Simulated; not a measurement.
# Structures of Ca3Sc: which is lowest?

Plane-wave DFT with scalar-relativistic PAW potentials, cutoff 420 eV, Γ-centred meshes chosen by cell and gap, Gaussian smearing with energies taken to zero width. Every cell was relaxed (cell and atoms) in a run of its own, within the symmetry of its start. Functional: PBE.

Relaxed structures (starts from databases or built by putting these elements on another compound's sites):
A. Fm-3m, 4 atoms in the computed cell, a = 8.321 Å; sites (symmetry × multiplicity) Ca -43m × 8 + m-3m × 4, Sc m-3m × 4; start: built
B. Pm-3m, 4 atoms in the computed cell, a = 5.284 Å; sites (symmetry × multiplicity) Ca 4/mm.m × 3, Sc m-3m × 1; start: built
C. P6_3/mmc, 8 atoms in the computed cell, a = 7.451 Å, c = 6.103 Å; sites (symmetry × multiplicity) Ca mm2 × 6, Sc -6m2 × 2; start: built

Question: Rank them by energy. Could pressure change the order?

Answer:
```tsv
structure	group	E − E(lowest) (meV/atom)	V (Å³/atom)	gap on mesh (eV)
C	P6_3/mmc	0.0	36.68	0.00
A	Fm-3m	3.9	36.01	0.00
B	Pm-3m	7.1	36.89	0.00
```

C and A are level within the 5 meV/atom that separate runs leave open. The two lowest differ in volume by under 3 %, too little for a first-order estimate of what pressure does to that pair (other pairs aren't weighed here). Other structures may lie lower than all of these, and vibrations aren't counted.

Timing: 3 timed runs behind this (PBE cell relaxation; inputs of 4 to 8 atoms) needed 44 s to 2 min of wall time each, on one thread of Arm Neoverse V1. Launch command: `dft run input.yaml --threads 1 --pin off --max-ram 2560MiB --backend cpu --events-out ev --progress --plain --runs-dir out`. The hosts were shared with other jobs. The program was a development build.
